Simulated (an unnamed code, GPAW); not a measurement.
## A script for NaCl (PBE in single-zeta orbitals)

These are simulated results from GPAW 26.7.0, not measurements. The cell was built from a prototype and was relaxed with r2SCAN in plane waves (unnamed code). Not every such cell is a known phase. All runs are without spin polarisation.

Space group Pm-3m (No. 221), cubic; a = 3.460 Å in the conventional setting, 20.70 Å³ an atom. Na has 8 Cl at 3.00 Å; Cl has 8 Na at 3.00 Å.

The basis is minimal: single zeta, one radial function for each shell that the log's basis lists. It describes the filled bands fairly and the empty ones poorly.

run.py reads:

```python
import json
from ase import Atoms
from gpaw import GPAW, PW, FermiDirac

atoms = Atoms(['Na', 'Cl'],
              cell=[[3.45954583, 0.0, 0.0], [0.0, 3.45954583, 0.0], [0.0, 0.0, 3.45954583]],
              scaled_positions=[[0.0, 0.0, 0.0], [0.5, 0.5, 0.5]],
              pbc=True)
calc = GPAW(mode='lcao', basis='sz(dzp)', h=0.2, xc='PBE', kpts={'size': (6, 6, 6), 'gamma': True},
            occupations=FermiDirac(0.02), maxiter=100, legacy_gpaw=True, txt='gpaw.txt')
atoms.calc = calc
res = {'energy': atoms.get_potential_energy(force_consistent=True)}
res['electrons'] = calc.get_number_of_electrons()
res['k'] = calc.get_ibz_k_points().tolist()
res['levels'] = [calc.get_eigenvalues(kpt=i).tolist() for i in range(len(res['k']))]
points = [[0.0, 0.0, 0.0], [0.0, 0.5, 0.0], [0.5, 0.5, 0.0], [0.5, 0.5, 0.5], [0.0, 0.5, 0.5]]
bands = calc.fixed_density(kpts=points, symmetry='off', txt='bands.txt')
res['points'] = [bands.get_eigenvalues(kpt=i).tolist() for i in range(len(points))]
json.dump(res, open('results.json', 'w'))
print('free energy (eV):', round(res['energy'], 5))
```

Command: `python run.py`.

The log gpaw.txt, trimmed of paths, versions and times, then the last line on the terminal. An iter line gives the energy in eV and the logarithms of the changes of orbitals (plane waves alone) and density (c: converged):

```
___ ___ ___ _ _ _
 |   |   |_  | | | |

 | | | | | . | | | |

 |__ |  _|___|_____|  26.7.0
 |___|_|

Input parameters:
  basis: sz(dzp)
  h: 0.2
  kpts: {gamma: True,
         size: (6, 6, 6)}
  maxiter: 100
  mode: lcao
  occupations: {fixmagmom: False,
                name: fermi-dirac,
                width: 0.02}
  xc: PBE

System changes: positions, numbers, cell, pbc, initial_charges, initial_magmoms

Initialize ...

species:
  Na:
    name:    Sodium
    Z:       11.0
    valence: 7
    core:    4
    charge:  0.0  # [|e|]
    compensation charges:
      type: gauss
      rc: 0.37  # [Å]
      lmax: 2
    cutoffs:
      filter: 2.17  # [Å]
      core: 2.59  # [Å]
    projectors
    | kind |    occ | energy [eV] | rcut [Å] |

    |------|--------|-------------|----------|

    |   3s |  1.000 |      -2.744 |    1.201 |

    |   2p |  6.000 |     -28.672 |    1.217 |

    |   3p |  0.000 |      -0.743 |    1.217 |

    |    s |        |      24.468 |    1.201 |

    |    d |        |       0.000 |    1.238 |

    LCAO basis set for Na:
      Name: sz(dzp)
      Number of radial functions: 3
      Number of spherical harmonics: 7
        l=0, rc=11.4062 Bohr: 3s-sz confined orbital
        l=1, rc=3.6719 Bohr: 2p-sz confined orbital
        l=1, rc=15.9375 Bohr: 3p-sz confined orbital
      Number of RI-basis functions 0

  Cl:
    name:    Chlorine
    Z:       17.0
    valence: 7
    core:    10
    charge:  0.0  # [|e|]
    compensation charges:
      type: gauss
      rc: 0.25  # [Å]
      lmax: 2
    cutoffs:
      filter: 1.40  # [Å]
      core: 1.49  # [Å]
    projectors
    | kind |    occ | energy [eV] | rcut [Å] |

    |------|--------|-------------|----------|

    |   3s |  2.000 |     -20.689 |    0.794 |

    |   3p |  5.000 |      -8.594 |    0.794 |

    |    s |        |       6.523 |    0.794 |

    |    p |        |      18.617 |    0.794 |

    |    d |        |       0.000 |    0.794 |

    LCAO basis set for Cl:
      Name: sz(dzp)
      Number of radial functions: 2
      Number of spherical harmonics: 4
        l=0, rc=5.1719 Bohr: 3s-sz confined orbital
        l=1, rc=6.2656 Bohr: 3p-sz confined orbital
      Number of RI-basis functions 0

Reference energy: -16973.559893  # eV

Spin-paired calculation

Convergence criteria:
 Maximum [total energy] change in last 3 cyles: 0.0005 eV / valence electron
 Maximum integral of absolute [dens]ity change: 0.0001 electrons / valence electron
 Maximum integral of absolute [eigenst]ate change: 4e-08 eV^2 / valence electron
 Maximum number of scf [iter]ations: 100
 (Square brackets indicate name in SCF output, whereas a 'c' in
 the SCF output indicates the quantity has converged.)

Symmetries present (total): 48

  ( 1  0  0)  ( 1  0  0)  ( 1  0  0)  ( 1  0  0)  ( 1  0  0)  ( 1  0  0)
  ( 0  1  0)  ( 0  1  0)  ( 0  0  1)  ( 0  0  1)  ( 0  0 -1)  ( 0  0 -1)
  ( 0  0  1)  ( 0  0 -1)  ( 0  1  0)  ( 0 -1  0)  ( 0  1  0)  ( 0 -1  0)

  ( 1  0  0)  ( 1  0  0)  ( 0  1  0)  ( 0  1  0)  ( 0  1  0)  ( 0  1  0)
  ( 0 -1  0)  ( 0 -1  0)  ( 1  0  0)  ( 1  0  0)  ( 0  0  1)  ( 0  0  1)
  ( 0  0  1)  ( 0  0 -1)  ( 0  0  1)  ( 0  0 -1)  ( 1  0  0)  (-1  0  0)

  ( 0  1  0)  ( 0  1  0)  ( 0  1  0)  ( 0  1  0)  ( 0  0  1)  ( 0  0  1)
  ( 0  0 -1)  ( 0  0 -1)  (-1  0  0)  (-1  0  0)  ( 1  0  0)  ( 1  0  0)
  ( 1  0  0)  (-1  0  0)  ( 0  0  1)  ( 0  0 -1)  ( 0  1  0)  ( 0 -1  0)

  ( 0  0  1)  ( 0  0  1)  ( 0  0  1)  ( 0  0  1)  ( 0  0  1)  ( 0  0  1)
  ( 0  1  0)  ( 0  1  0)  ( 0 -1  0)  ( 0 -1  0)  (-1  0  0)  (-1  0  0)
  ( 1  0  0)  (-1  0  0)  ( 1  0  0)  (-1  0  0)  ( 0  1  0)  ( 0 -1  0)

  ( 0  0 -1)  ( 0  0 -1)  ( 0  0 -1)  ( 0  0 -1)  ( 0  0 -1)  ( 0  0 -1)
  ( 1  0  0)  ( 1  0  0)  ( 0  1  0)  ( 0  1  0)  ( 0 -1  0)  ( 0 -1  0)
  ( 0  1  0)  ( 0 -1  0)  ( 1  0  0)  (-1  0  0)  ( 1  0  0)  (-1  0  0)

  ( 0  0 -1)  ( 0  0 -1)  ( 0 -1  0)  ( 0 -1  0)  ( 0 -1  0)  ( 0 -1  0)
  (-1  0  0)  (-1  0  0)  ( 1  0  0)  ( 1  0  0)  ( 0  0  1)  ( 0  0  1)
  ( 0  1  0)  ( 0 -1  0)  ( 0  0  1)  ( 0  0 -1)  ( 1  0  0)  (-1  0  0)

  ( 0 -1  0)  ( 0 -1  0)  ( 0 -1  0)  ( 0 -1  0)  (-1  0  0)  (-1  0  0)
  ( 0  0 -1)  ( 0  0 -1)  (-1  0  0)  (-1  0  0)  ( 0  1  0)  ( 0  1  0)
  ( 1  0  0)  (-1  0  0)  ( 0  0  1)  ( 0  0 -1)  ( 0  0  1)  ( 0  0 -1)

  (-1  0  0)  (-1  0  0)  (-1  0  0)  (-1  0  0)  (-1  0  0)  (-1  0  0)
  ( 0  0  1)  ( 0  0  1)  ( 0  0 -1)  ( 0  0 -1)  ( 0 -1  0)  ( 0 -1  0)
  ( 0  1  0)  ( 0 -1  0)  ( 0  1  0)  ( 0 -1  0)  ( 0  0  1)  ( 0  0 -1)

216 k-points: 6 x 6 x 6 Monkhorst-Pack grid + [1/12,1/12,1/12]
20 k-points in the irreducible part of the Brillouin zone
       k-points in crystal coordinates                weights
   0:     0.00000000    0.00000000    0.00000000          1/216
   1:     0.16666667    0.00000000    0.00000000          6/216
   2:     0.16666667    0.16666667    0.00000000         12/216
   3:     0.16666667    0.16666667    0.16666667          8/216
   4:     0.33333333    0.00000000    0.00000000          6/216
   5:     0.33333333    0.16666667    0.00000000         24/216
   6:     0.33333333    0.16666667    0.16666667         24/216
   7:     0.33333333    0.33333333    0.00000000         12/216
   8:     0.33333333    0.33333333    0.16666667         24/216
   9:     0.33333333    0.33333333    0.33333333          8/216
          ...
  19:     0.50000000    0.50000000    0.50000000          1/216

Wave functions: LCAO
  Diagonalizer: Serial LAPACK
  Atomic Correction: dense with blas
  Data-type: complex

Occupation numbers: Fermi-Dirac:
  width: 0.0200  # eV

Eigensolver
   LCAO using direct dense diagonalizer

Densities:
  Coarse grid: 16*16*16 grid
  Fine grid: 32*32*32 grid
  Total Charge: 0.000000

Density mixing:
  Method: separate
  Backend: msr1
  Linear mixing parameter: 0.05
  old densities: 10
  Width of damping distribution: 1.1
  Damping of long wavelength oscillations: 20

Hamiltonian:
  XC and Coulomb potentials evaluated on a 32*32*32 grid
  Using the PBE Exchange-Correlation functional
  Interpolation: tri-quintic (5. degree polynomial)
  Poisson solver: FastPoissonSolver using
    Stencil: 6*3+1=19 point O(h^6) finite-difference Laplacian
    FFT axes: [np.int64(0), np.int64(1), np.int64(2)]
    FST axes: []

XC parameters: PBE with 2 nearest neighbor stencil

Total number of cores used: 1

Number of atoms: 2
Number of atomic orbitals: 11
Number of bands in calculation: 11
Number of valence electrons: 14
Bands to converge: occupied

... initialized

Initializing position-dependent things.

Density initialized from atomic densities
   .-------.
  /|       |

 * |       |

 | |  Cl   |

 | .-------.
 |/       /
 Na------*
Positions:
   0 Na     0.000000    0.000000    0.000000    ( 0.0000,  0.0000,  0.0000)
   1 Cl     1.729773    1.729773    1.729773    ( 0.0000,  0.0000,  0.0000)

Unit cell:
           periodic     x           y           z      points  spacing
  1. axis:    yes    3.459546    0.000000    0.000000    16     0.2162
  2. axis:    yes    0.000000    3.459546    0.000000    16     0.2162
  3. axis:    yes    0.000000    0.000000    3.459546    16     0.2162

  Lengths:   3.459546   3.459546   3.459546
  Angles:   90.000000  90.000000  90.000000

Effective grid spacing dv^(1/3) = 0.2162

iter:   1    -5.963191        c
iter:   2    -5.953879        c -1.47
iter:   3    -5.912215        c -1.50
iter:   4    -5.912710        c -2.21
iter:   5    -5.912812c       c -2.53
iter:   6    -5.912810c       c -3.77
iter:   7    -5.912810c       c -4.63c

Converged after 7 iterations.

Energy contributions relative to reference atoms: (reference = -16973.559893)

Kinetic:        +18.641289
Potential:      -17.060414
External:        +0.000000
XC:              -7.678812
Entropy (-ST):   -0.000000
Local:           +0.185126
SIC:             +0.000000
--------------------------
Free energy:     -5.912810
Extrapolated:    -5.912810

Showing only first 2 kpts
 Kpt  Band  Eigenvalues  Occupancy
  0     5      0.72030    2.00000
  0     6      0.72030    2.00000
  0     7      5.16986    0.00000
  0     8     17.28851    0.00000

  1     5      0.78570    2.00000
  1     6      0.78570    2.00000
  1     7      5.99850    0.00000
  1     8     16.28879    0.00000

Fermi level: 2.77297

Gap: 3.902 eV
Transition (v -> c):
  (s=0, k=16, n=6, [0.50, 0.50, 0.00]) -> (s=0, k=0, n=7, [0.00, 0.00, 0.00])
Direct/indirect transitions are different
Direct gap: 4.450 eV
Transition at: (s=0, k=0, n=6, [0.00, 0.00, 0.00])

free energy (eV): -5.91281
```

The gap in the log is over the mesh alone; results.json adds the listed points. PBE in single-zeta orbitals gives a gap of 3.90 eV. On the same cell, plane-wave PBE (unnamed code, 8×8×8 k points and the special points) gives a gap of 4.10 eV and r2SCAN a gap of 4.92 eV; on shared hosts these took about 1.6 and 4.2 core-seconds on the 2-atom cell. Semilocal gaps usually lie below measured ones.
